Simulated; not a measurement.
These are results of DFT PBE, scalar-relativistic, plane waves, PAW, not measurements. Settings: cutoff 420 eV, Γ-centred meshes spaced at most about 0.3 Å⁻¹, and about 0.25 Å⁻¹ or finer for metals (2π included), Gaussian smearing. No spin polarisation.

All energies are static (0 K, no zero-point motion).

Two relaxed structures of SiB₄W:

1.

```
CELL_PARAMETERS angstrom
2.63490 0.00000 0.00000
0.00000 2.63490 0.00000
0.00000 0.00000 8.70938
ATOMIC_POSITIONS crystal
Si 0.00000 0.00000 0.50000
B 0.00000 0.00000 0.73720
B 0.00000 0.00000 0.26280
B 0.50000 0.50000 0.81369
B 0.50000 0.50000 0.18631
W 0.00000 0.00000 0.00000
```

2.

```
CELL_PARAMETERS angstrom
0.00000 2.96757 2.96757
2.96757 0.00000 2.96757
2.96757 2.96757 0.00000
ATOMIC_POSITIONS crystal
Si 0.00000 0.00000 0.00000
B 0.38962 0.38962 0.38962
B 0.83113 0.38962 0.38962
B 0.38962 0.38962 0.83113
B 0.38962 0.83113 0.38962
W 0.75000 0.75000 0.75000
```

Question: Which is lower in energy, and by how much?

Answer: Cell 2 is lower, by 231 meV/atom. Cell 1 has space group P4/mmm (No. 123), 10.1 Å³/atom and no gap on its mesh; cell 2 has space group F-43m (No. 216), 8.7 Å³/atom and no gap. Counting B or Si atoms around W (for each partner element, those within 1.25 times its shortest distance or 1.15 times the sum of covalent radii, where it is the nearest in units of that sum or under 1.3), cell 1 has W 10 and cell 2 has W 16. Cell 1 holds B–B nets (shortest 1.98 Å); cell 2 holds B–B units of three or more atoms (shortest 1.85 Å). The denser one is the lower, and pressure would at first widen the difference. Even the lower one lies +0.64 eV/atom against the reference forms of the elements (uncorrected), so neither is stable at this level. Both come from invented guesses. The lowest form computed isn't among them: it has space group P6/mmm (No. 191), 9.1 Å³/atom and lies 0.42 eV/atom below the best shown.

Spin–orbit coupling, which can matter for W, is left out. Cells relaxed within their symmetry can be saddle points. Some structure types and database cells were kept out of the candidates from the start, so a known form may be missing.
